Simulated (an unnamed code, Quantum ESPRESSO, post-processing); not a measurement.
# blue phosphorene, layer by layer, part 3 of 7

Aim: screening, gap and ionisation potential of blue phosphorene against the number of layers.

Quantum ESPRESSO 7.5; plane-wave DFT, PBE, PseudoDojo norm-conserving pseudopotentials; geometry by the unnamed code with PAW datasets.

So far. Step 3 (SCF with pw.x, 1 layer: no field): The run needed 9 iterations to bring the estimated error under 1e-09 Ry; the largest force on any atom, held or free, is 0.01 eV/Å. Step 6 (Electrostatic potential, 1 layer): The slope in the vacuum is 0.100 eV/Å for an applied 0.10 V/Å, as it should be.

## (7) Bands along a path, 1 layer: no field

A bands run reads the converged density and follows the path given under K_POINTS.

File n1.f0.bands.in:

```
&control
  prefix = 'n1.f0.bands'
  outdir = './out'
  pseudo_dir = './pseudo'
  calculation = 'bands'
  tefield = .true.
  dipfield = .true.
/
&system
  ibrav = 0
  nat = 2
  ntyp = 1
  ecutwfc = 36
  ecutrho = 144
  occupations = 'smearing'
  smearing = 'fd'
  degauss = 0.004
  edir = 3
  emaxpos = 0.97
  eopreg = 0.04
  eamp = 0.0
  nbnd = 9
/
&electrons
  conv_thr = 1e-07
  mixing_beta = 0.4
  electron_maxstep = 120
  mixing_mode = 'local-TF'
/
ATOMIC_SPECIES
  P   30.9738  P.dojo-sr-pbe-0.4.1-standard.upf
CELL_PARAMETERS angstrom
  3.27955982395267 0.00000000000000 -0.00000000000000
  -1.63977991197633 2.84018212077383 0.00000000000000
  -0.00000000000000 0.00000000000000 18.24000000000000
ATOMIC_POSITIONS crystal
  P   0.666666666667 0.333333333333 0.465956067227
  P   0.333333333333 0.666666666667 0.534043932773
K_POINTS crystal_b
4
  0.0000000000 0.0000000000 0.0000000000 12
  0.5000000000 0.0000000000 0.0000000000 12
  0.3333333333 0.3333333333 0.0000000000 12
  0.0000000000 0.0000000000 0.0000000000 1
```

Launch:

```sh
$ cp -r out/n1.f0.save out/n1.f0.bands.save
$ cp out/n1.f0.xml out/n1.f0.bands.xml
$ OMP_NUM_THREADS=1 mpirun -n 2 pw.x -nk 2 -in n1.f0.bands.in > n1.f0.bands.out
```

What it wrote:

```text
[banner, memory and clock lines left out]
Program PWSCF v.7.5 starts

          URL

     Presently no symmetry can be used with electric field

     Atomic positions and unit cell read from directory:
     ./out/n1.f0.bands.save/

     G-vector sticks info

     bravais-lattice index     =            0
     lattice parameter (alat)  =       6.1975  a.u.
     unit-cell volume          =    1146.5241 (a.u.)^3
     number of atoms/cell      =            2
     number of atomic types    =            1
     number of electrons       =        10.00
     number of Kohn-Sham states=            9
     kinetic-energy cutoff     =      36.0000  Ry
     charge density cutoff     =     144.0000  Ry
     Exchange-correlation= PBE
                           (   1   4   3   4   0   0   0)

     celldm(1)=   6.197470  celldm(2)=   0.000000  celldm(3)=   0.000000
     celldm(4)=   0.000000  celldm(5)=   0.000000  celldm(6)=   0.000000

     crystal axes: (cart. coord. in units of alat)
               a(1) = (   1.000000   0.000000  -0.000000 )
               a(2) = (  -0.500000   0.866025   0.000000 )
               a(3) = (  -0.000000   0.000000   5.561722 )

     reciprocal axes: (cart. coord. in units 2 pi/alat)
               b(1) = (  1.000000  0.577350  0.000000 )
               b(2) = ( -0.000000  1.154701 -0.000000 )
               b(3) = (  0.000000  0.000000  0.179800 )

     PseudoPot. # 1 for P  read from file:
     ./pseudo/P.dojo-sr-pbe-0.4.1-standard.upf
     Pseudo is Norm-conserving + core correction, Zval =  5.0
     Generated using ONCVPSP code by D. R. Hamann
     Using radial grid of 1298 points,  6 beta functions with:
                l(1) =   0
                l(2) =   0
                l(3) =   1
                l(4) =   1
                l(5) =   2
                l(6) =   2

     atomic species   valence    mass     pseudopotential
     P                 5.00    30.97380     P ( 1.00)

     No symmetry found

   Cartesian axes

     site n.     atom                  positions (alat units)
         1        P      tau(   1) = (   0.5000000   0.2886751   2.5915181  )
         2        P      tau(   2) = (  -0.0000000   0.5773503   2.9702039  )

     number of k points=    37  Fermi-Dirac smearing, width (Ry)=  0.0040
                       cart. coord. in units 2pi/alat
        k(    1) = (   0.0000000   0.0000000   0.0000000), wk =   0.0540541
        k(    2) = (   0.0416667   0.0240563   0.0000000), wk =   0.0540541
        k(    3) = (   0.0833333   0.0481125   0.0000000), wk =   0.0540541
        k(    4) = (   0.1250000   0.0721688   0.0000000), wk =   0.0540541
        k(    5) = (   0.1666667   0.0962250   0.0000000), wk =   0.0540541
        k(    6) = (   0.2083333   0.1202813   0.0000000), wk =   0.0540541
        k(    7) = (   0.2500000   0.1443376   0.0000000), wk =   0.0540541
        k(    8) = (   0.2916667   0.1683938   0.0000000), wk =   0.0540541
        k(    9) = (   0.3333333   0.1924501   0.0000000), wk =   0.0540541
        k(   10) = (   0.3750000   0.2165064   0.0000000), wk =   0.0540541
        k(   11) = (   0.4166667   0.2405626   0.0000000), wk =   0.0540541
        k(   12) = (   0.4583333   0.2646189   0.0000000), wk =   0.0540541
        k(   13) = (   0.5000000   0.2886751   0.0000000), wk =   0.0540541
        k(   14) = (   0.4861111   0.3127314   0.0000000), wk =   0.0540541
        k(   15) = (   0.4722222   0.3367877   0.0000000), wk =   0.0540541
        k(   16) = (   0.4583333   0.3608439   0.0000000), wk =   0.0540541
        k(   17) = (   0.4444444   0.3849002   0.0000000), wk =   0.0540541
        k(   18) = (   0.4305556   0.4089564   0.0000000), wk =   0.0540541
        k(   19) = (   0.4166667   0.4330127   0.0000000), wk =   0.0540541
        k(   20) = (   0.4027778   0.4570690   0.0000000), wk =   0.0540541
        k(   21) = (   0.3888889   0.4811252   0.0000000), wk =   0.0540541
        k(   22) = (   0.3750000   0.5051815   0.0000000), wk =   0.0540541
        k(   23) = (   0.3611111   0.5292377   0.0000000), wk =   0.0540541
        k(   24) = (   0.3472222   0.5532940   0.0000000), wk =   0.0540541
        k(   25) = (   0.3333333   0.5773503   0.0000000), wk =   0.0540541
        k(   26) = (   0.3055556   0.5292377   0.0000000), wk =   0.0540541
        k(   27) = (   0.2777778   0.4811252   0.0000000), wk =   0.0540541
        k(   28) = (   0.2500000   0.4330127   0.0000000), wk =   0.0540541
        k(   29) = (   0.2222222   0.3849002   0.0000000), wk =   0.0540541
        k(   30) = (   0.1944444   0.3367877   0.0000000), wk =   0.0540541
        k(   31) = (   0.1666667   0.2886751   0.0000000), wk =   0.0540541
        k(   32) = (   0.1388889   0.2405626   0.0000000), wk =   0.0540541
        k(   33) = (   0.1111111   0.1924501   0.0000000), wk =   0.0540541
        k(   34) = (   0.0833333   0.1443376   0.0000000), wk =   0.0540541
        k(   35) = (   0.0555556   0.0962250   0.0000000), wk =   0.0540541
        k(   36) = (   0.0277778   0.0481125   0.0000000), wk =   0.0540541
        k(   37) = (   0.0000000   0.0000000   0.0000000), wk =   0.0540541

     Dense  grid:    33473 G-vectors     FFT dimensions: (  24,  24, 135)

     The potential is recalculated from file :
     ./out/n1.f0.bands.save/charge-density

     Adding external electric field

     Computed dipole along edir(3) :
        Dipole                0.0000 Ry au,          0.0000 Debye
        Dipole field          0.0000 Ry au,

        Potential amp.       -0.0000 Ry
        Total length         33.0899 bohr

     Starting wfcs are    8 randomized atomic wfcs +    1 random wfcs

     Band Structure Calculation
     Davidson diagonalization with overlap

     ethr =  1.00E-09,  avg # of iterations = 34.7

     End of band structure calculation

          k = 0.0000 0.0000 0.0000 (  4151 PWs)   bands (ev):

   -17.4915  -9.7802  -3.7804  -3.5004  -3.5004   0.3827   0.5228   0.5228
     1.9955

          k = 0.0417 0.0241 0.0000 (  4149 PWs)   bands (ev):

   -17.4635  -9.7611  -3.7640  -3.7584  -3.5673   0.4159   0.6083   0.6612
     2.0305

          k = 0.0833 0.0481 0.0000 (  4141 PWs)   bands (ev):

   -17.3797  -9.7061  -4.3845  -3.7483  -3.7151   0.2030   0.8386   1.2440
     2.1394

          k = 0.1250 0.0722 0.0000 (  4153 PWs)   bands (ev):

   -17.2404  -9.6227  -5.1640  -4.0008  -3.6402  -0.1092   1.1515   1.8716
     2.3366

          k = 0.1667 0.0962 0.0000 (  4154 PWs)   bands (ev):

   -17.0465  -9.5298  -5.9693  -4.2839  -3.5498  -0.4654   1.4747   2.2273
     2.5379

          k = 0.2083 0.1203 0.0000 (  4156 PWs)   bands (ev):

   -16.7991  -9.4714  -6.7071  -4.5687  -3.4645  -0.8206   1.7443   2.0927
     2.7549

          k = 0.2500 0.1443 0.0000 (  4162 PWs)   bands (ev):

   -16.5002  -9.5446  -7.2564  -4.8363  -3.4199  -1.1309   1.6425   1.9224
     3.0947

          k = 0.2917 0.1684 0.0000 (  4164 PWs)   bands (ev):

   -16.1530  -9.8670  -7.4865  -5.0751  -3.4672  -1.3490   1.1563   2.0086
     3.5006

          k = 0.3333 0.1925 0.0000 (  4178 PWs)   bands (ev):

   -15.7631 -10.4096  -7.4197  -5.2775  -3.6461  -1.4459   0.7397   2.0286
     3.8799

          k = 0.3750 0.2165 0.0000 (  4176 PWs)   bands (ev):

   -15.3414 -11.0363  -7.1883  -5.4387  -3.9422  -1.4464   0.4369   2.0134
     3.6669

          k = 0.4167 0.2406 0.0000 (  4186 PWs)   bands (ev):

   -14.9125 -11.6428  -6.8941  -5.5557  -4.2912  -1.4099   0.2596   1.9871
     3.3664

          k = 0.4583 0.2646 0.0000 (  4196 PWs)   bands (ev):

   -14.5400 -12.1309  -6.6262  -5.6266  -4.5986  -1.3810   0.1855   1.9658
     3.1419

          k = 0.5000 0.2887 0.0000 (  4212 PWs)   bands (ev):

   -14.3738 -12.3369  -6.5084  -5.6503  -4.7309  -1.3715   0.1691   1.9577
     3.0588

          k = 0.4861 0.3127 0.0000 (  4192 PWs)   bands (ev):

   -14.3642 -12.3355  -6.5244  -5.7004  -4.7282  -1.2780   0.1579   1.9300
     3.0690

          k = 0.4722 0.3368 0.0000 (  4186 PWs)   bands (ev):

   -14.3355 -12.3317  -6.5876  -5.8175  -4.7205  -1.0158   0.1218   1.8560
     3.0996

          k = 0.4583 0.3608 0.0000 (  4184 PWs)   bands (ev):

   -14.2877 -12.3270  -6.7359  -5.9229  -4.7089  -0.6267   0.0540   1.7596
     3.1518

          k = 0.4444 0.3849 0.0000 (  4186 PWs)   bands (ev):

   -14.2208 -12.3240  -6.9830  -5.9623  -4.6956  -0.1540  -0.0532   1.6701
     3.2278

          k = 0.4306 0.4090 0.0000 (  4204 PWs)   bands (ev):

   -14.1349 -12.3265  -7.2907  -5.9418  -4.6836  -0.2021   0.3647   1.6112
     3.3326

          k = 0.4167 0.4330 0.0000 (  4204 PWs)   bands (ev):

   -14.0302 -12.3398  -7.6148  -5.8823  -4.6773  -0.3848   0.8946   1.5942
     3.4758

          k = 0.4028 0.4571 0.0000 (  4196 PWs)   bands (ev):

   -13.9066 -12.3705  -7.9248  -5.7957  -4.6823  -0.5844   1.3955   1.6189
     3.6750

          k = 0.3889 0.4811 0.0000 (  4200 PWs)   bands (ev):

   -13.7644 -12.4262  -8.1999  -5.6884  -4.7053  -0.7804   1.6798   1.8168
     3.9550

          k = 0.3750 0.5052 0.0000 (  4204 PWs)   bands (ev):

   -13.6039 -12.5146  -8.4246  -5.5635  -4.7539  -0.9534   1.7698   2.1099
     4.3254

          k = 0.3611 0.5292 0.0000 (  4210 PWs)   bands (ev):

   -13.4251 -12.6414  -8.5884  -5.4234  -4.8345  -1.0872   1.8829   2.2535
     4.7110

          k = 0.3472 0.5533 0.0000 (  4218 PWs)   bands (ev):

   -13.2284 -12.8088  -8.6859  -5.2698  -4.9513  -1.1707   2.0135   2.2595
     4.8919

          k = 0.3333 0.5774 0.0000 (  4200 PWs)   bands (ev):

   -13.0143 -13.0143  -8.7176  -5.1046  -5.1046  -1.1987   2.1562   2.1562
     4.9113

          k = 0.3056 0.5292 0.0000 (  4204 PWs)   bands (ev):

   -13.5135 -12.5355  -8.6044  -5.5017  -4.7470  -1.0936   1.7523   2.4523
     4.8550

          k = 0.2778 0.4811 0.0000 (  4192 PWs)   bands (ev):

   -14.0774 -11.9945  -8.3052  -5.9684  -4.3706  -0.8109   1.2572   2.7002
     4.5176

          k = 0.2500 0.4330 0.0000 (  4214 PWs)   bands (ev):

   -14.6535 -11.4019  -7.8722  -6.4416  -4.0044  -0.4050   0.7938   2.7984
     4.0355

          k = 0.2222 0.3849 0.0000 (  4192 PWs)   bands (ev):

   -15.2075 -10.7792  -7.3433  -6.8640  -3.6894   0.0694   0.4301   2.7086
     3.6058

          k = 0.1944 0.3368 0.0000 (  4194 PWs)   bands (ev):

   -15.7193 -10.1749  -7.1665  -6.7473  -3.4722   0.2036   0.5386   2.5473
     3.2977

          k = 0.1667 0.2887 0.0000 (  4174 PWs)   bands (ev):

   -16.1765  -9.6948  -7.2332  -6.1107  -3.3813   0.1145   0.8736   2.4957
     3.1416

          k = 0.1389 0.2406 0.0000 (  4166 PWs)   bands (ev):

   -16.5715  -9.4712  -6.9294  -5.4631  -3.4026   0.1203   0.9540   2.6287
     3.0554

          k = 0.1111 0.1925 0.0000 (  4166 PWs)   bands (ev):

   -16.8994  -9.4786  -6.2868  -4.8415  -3.4906   0.1736   0.8575   2.5612
     2.8384

          k = 0.0833 0.1443 0.0000 (  4134 PWs)   bands (ev):

   -17.1571  -9.5782  -5.4626  -4.2915  -3.5987   0.2580   0.7160   2.2108
     2.5271

          k = 0.0556 0.0962 0.0000 (  4134 PWs)   bands (ev):

   -17.3425  -9.6827  -4.5915  -3.8621  -3.6943   0.3689   0.5918   1.5477
     2.1929

          k = 0.0278 0.0481 0.0000 (  4155 PWs)   bands (ev):

   -17.4542  -9.7549  -3.8352  -3.7582  -3.5919   0.4763   0.5023   0.7853
     2.0423

          k = 0.0000 0.0000 0.0000 (  4151 PWs)   bands (ev):

   -17.4915  -9.7802  -3.7804  -3.5004  -3.5004   0.3827   0.5228   0.5228
     1.9955

     XML data file, pseudopotentials, collected wavefunctions

```

This step gave:

| Item | Value |
| --- | --- |
| dipole along the normal | 0 e·Å |
| valence top, on the run's zero | -3.381 eV |
| conduction bottom, on the run's zero | -1.446 eV |

Band numbers count within the set of bands kept for display. Electronic bands along the path, in eV, zero at the highest filled level of the SCF mesh; v1 is the highest filled band, c1 the lowest empty one:

| point | v4 | v3 | v2 | v1 | c1 | c2 | c3 | c4 |
| --- | --- | --- | --- | --- | --- | --- | --- | --- |
| Γ | -6.40 | -0.40 | -0.12 | -0.12 | 3.76 | 3.90 | 3.90 | 5.38 |
| halfway | -6.16 | -3.88 | -1.46 | -0.04 | 2.25 | 5.02 | 5.30 | 6.48 |
| M | -8.96 | -3.13 | -2.27 | -1.35 | 2.01 | 3.55 | 5.34 | 6.44 |
| halfway | -8.96 | -4.23 | -2.50 | -1.30 | 3.00 | 4.28 | 4.98 | 6.86 |
| K | -9.63 | -5.34 | -1.72 | -1.72 | 2.18 | 5.54 | 5.54 | 8.29 |
| halfway | -6.31 | -3.85 | -2.73 | 0.00 | 3.50 | 4.25 | 5.88 | 6.52 |
| Γ | -6.40 | -0.40 | -0.12 | -0.12 | 3.76 | 3.90 | 3.90 | 5.38 |

The electronic bands as a text plot (rows in eV, shown from -8.0 to 5.4 only):

```
    5.1 |+   +++++++     +++++++++++++++  ++                ++  +
    4.5 |   +++     ++             ++       ++        ++
    4.0 |++++         +++         +           ++++++++  +++++++++
    3.4 |   +++          ++++++++++             ++++++++++++
    2.9 |      ++               +  +++        ++
    2.3 |        +++          ++      ++++++++
    1.8 |           ++++++++++
    1.2 |
    0.6 |
    0.1 |***   *******                            ********      *
   -0.5 |******       ***                     ****        *******
   -1.0 |   *  ***       ****     ***       **            ****
   -1.6 |    **   ****       *****   *******            **
   -2.1 |             *********     ***** **          **  **
   -2.7 |      **              *****        **      **  **
   -3.3 |        *       ********             ******
   -3.8 |         **  ***        **             ********
   -4.4 |           **             **         **
   -4.9 |                            ***    **
   -5.5 |                               ****
   -6.0 |   ********                                **********
   -6.6 |***        **                            **          ***
   -7.2 |             **                        **
   -7.7 |               *
         Γ                   M           K                      Γ
```

Along this path the valence top lies between K and Γ and the conduction bottom between Γ and M.

## (8) Polarisability from the dipole between 0 and 0.1 V/A, 1 layer

Read from the output:

| Quantity | Value |
| --- | --- |
| change of slope in the vacuum | 0.09999 eV/Å |
| polarisability a cell | 2.776 Å³ |
| sheet polarisability 4πα/A | 3.746 Å |

Change of the potential energy, second field less first against z:

```
z (Å)  change of the potential energy, second field less first (eV)
    0                                                        -0.361
    1                                                        -0.624
    2                                                        -0.524
    3                                                        -0.424
    4                                                        -0.324
    5                                                        -0.224
    6                                                        -0.127
    7                                                       -0.0432
    8                                                      -0.00533
    9                                                        3.9e-4
   10                                                       0.00290
   11                                                        0.0297
   12                                                         0.106
   13                                                         0.202
   14                                                         0.302
   15                                                         0.402
   16                                                         0.502
   17                                                         0.602
   18                                                        0.0914
```

[end of part 3 of 7]

[Logs are printed without paths, hosts, clocks, repeated set-up lines and the standing remarks that a program may print on its own settings, such as how far it seeks lower states.]

[Hosts, paths, dates, database ids (printed as entryN), source tags and the programs' standing remarks are cut or masked in the printed files.]

[Maps of the electrostatic potential energy from the unnamed code leave out the sawtooth potential of an applied field or a dipole correction, so their vacuum need not be flat; planar profiles and work functions include it.]
